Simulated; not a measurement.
Method: DFT PBE, scalar-relativistic, plane waves, PAW, and for the lanthanide a 4f-in-core norm-conserving potential. Settings: cutoff 690 eV, Γ-centred meshes spaced at most about 0.3 Å⁻¹, and about 0.25 Å⁻¹ or finer for metals (2π included), Gaussian smearing. No spin polarisation.

All energies are static (0 K, no zero-point motion).

Compare these two cells of SmGaTe3, each relaxed at this level.

A. Space group Pm-3m (No. 221), cubic, a = 5.373 Å. Around Sm lie 12 Te at 3.80 Å; Ga is surrounded by 6 Te at 2.69 Å; Te is surrounded by 2 Ga at 2.69 Å, 4 Sm at 3.80 Å and 8 Te at 3.80 Å.

B. Space group Pm-3m (No. 221), cubic, a = 5.987 Å. Sm has 6 Te at 2.99 Å; around Ga lie 12 Te at 4.23 Å (long against the sum of covalent radii); Te has 2 Sm at 2.99 Å, 4 Ga at 4.23 Å and 8 Te at 4.23 Å.

Task: Which form is favoured at zero pressure, and by what margin per atom?

Result: A is lower, by 27 meV/atom. A has the cubic perovskite type, space group Pm-3m (No. 221), 31.0 Å³/atom and no gap on its mesh; B has space group Pm-3m (No. 221), 42.9 Å³/atom and no gap. Counting Te atoms around Ga and Sm (those within 1.25 times the shortest such distance or 1.15 times the sum of covalent radii, 1.27 where that leaves under three; the shortest distance is added where it exceeds 1.18 times the sum of covalent radii), A has Sm 12, Ga 6 and B has Sm 6, Ga 12 from 4.2 Å. The denser one is the lower, and pressure would at first widen the difference. Both come from invented guesses.

For metals, differences of a few meV/atom aren't resolved. These runs have no spin–orbit coupling, which can matter for Te. Ga stands nearly free of neighbours here, and without spin polarisation the energy of such atoms comes out too high. Cells relaxed within their symmetry can be saddle points.

The lanthanide is trivalent by construction, without f bands, f moments or other valences.
